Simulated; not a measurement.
Theory: DFT PBE, scalar-relativistic, plane waves, PAW. Settings: cutoff 420 eV, Γ-centred meshes spaced at most about 0.3 Å⁻¹, and about 0.25 Å⁻¹ or finer for metals (2π included), Gaussian smearing. No spin polarisation.

Energies over the elements count from the elements' standard structures at the same level (N₂ as a molecule), with no fitted energy shifts.

These are static total energies at zero pressure. Larger cells and other orderings weren't all tried, so the list isn't exhaustive. The cell is a metal run without spin; a magnetic state may lie lower.

A search for Ca2SiN2 gave 6 distinct relaxed structures. Coordination counts N atoms around Ca and Si (those within 1.25 times the shortest such distance or 1.15 times the sum of covalent radii, 1.27 where that leaves under three; the shortest distance is added where it exceeds 1.18 times the sum of covalent radii). Cells relaxed within their symmetry can be saddle points.

Question: What is the best candidate for Ca2SiN2?

Answer: The one with space group R-3m (No. 166), reached from: random cell. It has a = 3.088 Å, c = 25.714 Å, 14.2 Å³/atom, no gap on the mesh. Ca is surrounded by 3 N at 2.43 Å; around Si lie 6 N at 2.04 Å; N has 3 Si at 2.04 Å and 3 Ca at 2.43 Å. Its energy over the elements is −0.36 eV/atom. Whether it is stable depends on the other phases of the system, which aren't compared here. An observed structure of this formula, if there is one, may be missing.

```yaml
crystal:
  lattice:
    - [1.54382, 0.89132, 8.57123]
    - [-1.54382, 0.89132, 8.57123]
    - [0.00000, -1.78265, 8.57123]
  atoms:
    - { symbol: Ca, position: [0.76936, 0.76936, 0.76936] }
    - { symbol: Ca, position: [0.23064, 0.23064, 0.23064] }
    - { symbol: Si, position: [0.00000, 0.00000, 0.00000] }
    - { symbol: N, position: [0.37201, 0.37201, 0.37201] }
    - { symbol: N, position: [0.62799, 0.62799, 0.62799] }
```

Question: How much higher is the P-3m1 structure with 15.9 Å³/atom and coordination Ca 5, Si 6 from 2.7 Å (reached from: EuMg2Sb2 type (P-3m1))?

Answer: 0.40 eV/atom. It has no gap on its mesh.

Question: How much higher is the P4/mmm structure with 23.4 Å³/atom and coordination Ca 4, Si 2 (reached from: random cell)?

Answer: 0.40 eV/atom. It has no gap on its mesh. It holds N–N pairs (shortest 1.39 Å).
